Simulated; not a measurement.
An input:

```yaml
crystal:
  lattice:
    - [5.8282306678, 0.0, 0.0]
    - [-2.9141153339, 5.0473958174, 0.0]
    - [0.0, 0.0, 3.5180193443]
  atoms:
    - { symbol: Pb, position: [0.0, 0.0, 0.0] }
    - { symbol: Pb, position: [0.3333333333, 0.6666666667, 0.5] }
    - { symbol: Pb, position: [0.6666666667, 0.3333333333, 0.5] }
hamiltonian:
  xc: revpbe
  pseudopotentials:
    kind: paw
    paw:
      Pb: "pseudopotentials/Pb.paw"
basis:
  ecutwfc: 420
  fft_grid_basis: typed
kpoints:
  mp_grid: { grid: [7, 7, 10], shift: [0, 0, 0] }
magnetization:
  spin_polarized: false
scf:
  occupations: { method: fermi_dirac, width: 0.1 }
  lower_state_search: "off"
output:
  stress: true
```

Output

```
Engine: dft, x86_64-unknown-linux-gnu
Pseudopotentials: kind: paw
Pseudopotential: Pb, paw, valence charge 14, recommended cutoff 420 eV (normal) 
Functional definition: revPBE
  parameter kappa = 1.245
  parameter beta = 0.06672455060314922
  exchange = pbe_x(kappa = kappa, mu = beta*pi^2/3)
  correlation = pbe_c(beta = beta)
Crystal: 3 atoms, lattice volume = 103.491 Å³
Basis set: ecut = 420 eV, 2027 PW (Γ)
Bands: 25, of which v1, the nominal top of the filled ones, is band 21 counted from 1 (20 counted from 0)
Symmetry: 24 space group operations
Space group: P6/mmm (ITA 191), of the structure as read, at distance tolerance 4.7e-5 Å
k-points: 48 of 490
Non-local potential: Pb, projectors of the file, l = 0: 2, l = 1: 2, l = 2: 2, l = 3: 2
PAW form: soft (Blöchl's): semilocal exchange-correlation on the pseudo side does not see the compensation charge
PAW frozen core: Pb, regenerated for the run's functional, and the local potential with it (the file was generated under x = pbe(κ = 0.804, μ = 0.2195149727645171), c = pbe(β = 0.06672455060314922))
PAW one-centre angular grid: Pb, 590 points (default); XC on 64 Gauss nodes
Initial density: superposition of atomic densities (neutral atoms: chi_scale 0, normalization atom), corrected by the library's trained network
Initial wavefunctions: pseudopotential atomic-orbital guess
Functional: x = revpbe(κ = 1.245, μ = 0.2195149727645171), c = pbe(β = 0.06672455060314922)
SCF iter   1: F=—  HF=-35751.690463 eV  |F-HF|=—  |Δ(HF+E_count)|=         —  Δρ=1.92e-3  dr2=5.51e-3  ethr=1.77e-3  ⟨swp⟩=9.1  Hψ=12847  notcnv=0  defer=14
automatic band count: the SCF goes on with 29 bands, as 25 were too few: the levels above may hold too much charge
SCF iter   2: F=—  HF=-35751.686673 eV  |F-HF|=—  |Δ(HF+E_count)|=   3.79e-3  Δρ=8.71e-4  dr2=1.75e-3  ethr=1.31e-5  ⟨swp⟩=2.1  Hψ=2658  notcnv=0  defer=17
SCF iter   3: F=—  HF=-35751.686443 eV  |F-HF|=—  |Δ(HF+E_count)|=   2.30e-4  Δρ=3.50e-4  dr2=3.19e-4  ethr=4.16e-6  ⟨swp⟩=1.3  Hψ=1371  notcnv=0  defer=17
SCF iter   4: F=—  HF=-35751.686397 eV  |F-HF|=—  |Δ(HF+E_count)|=   4.61e-5  Δρ=7.95e-5  dr2=5.89e-6  ethr=7.59e-7  ⟨swp⟩=2.9  Hψ=2174  notcnv=0  defer=17
SCF iter   5: F=—  HF=-35751.686401 eV  |F-HF|=—  |Δ(HF+E_count)|=   3.34e-6  Δρ=1.79e-5  dr2=6.01e-7  ethr=1.40e-8  ⟨swp⟩=2.0  Hψ=2202  notcnv=0  defer=17
SCF iter   6: F=-35751.686401 eV  HF=-35751.686401 eV  |F-HF|=2.14e-8  |Δ(HF+E_count)|=   4.55e-8  Δρ=5.94e-6  dr2=7.63e-8  ethr=2.38e-10  ⟨swp⟩=4.9  Hψ=4611  notcnv=0
SCF 1 converged in 6 iterations: F = -35751.686401 eV  dr2 = 7.63e-8
SCF converged after 6 iterations
Free energy (F): -35751.686401 eV
Harris-Foulkes:  -35751.686401 eV  (|F-HF|=2.14e-8)
Internal energy: -35751.621205 eV  (E = F + TS)
E sigma→0 (E₀):  -35751.653803 eV
Entropy (-TS):   -0.065196 eV (-21.732 meV/atom)
Fermi energy:    9.190735 eV
--- Per-component energies (eV) ---
  E_band       = -180.107529
  E_kinetic    = 862.387023
  E_local      = -3311.209606  (includes V_loc(G=0)·N_el)
  E_nonlocal   = 1048.151489
  E_hartree    = 1309.032109
  E_xc         = -660.971067
  E_vxc        = -393.928749  (∫ρ·V_xc dr)
  E_paw        = -31248.912528  (= ΣΔE_a)
  E_vpaw       = -1003.565663  (= ΣTr[D̂ρ^β])
  E_aug_tail   = 0.000147  (compensation charges beyond the density's cutoff)
  E_ewald      = -3750.264786
  E_core_change = 0.166014  (= ΣΔE_core)
  E_smearing   = -0.065196  (= −TS)
  E_closure    = 0.000000  (closes the sum)
  Σ components = -35751.686401   (vs F -35751.686401, Δ=0.00e0)
--- Stress (GPa, compression-positive) ---
       -0.965522       0.000000       0.000000
        0.000000      -0.965522       0.000000
        0.000000       0.000000      -1.661015
  P = ⅓ Tr σ = -1.1974 GPa (-11.974 kbar)
```

Time and hardware: the revPBE equation of state behind this (3 atoms in its input) took 3.2 s (wall time) on 2 threads (processor not recorded). The program was a development build.
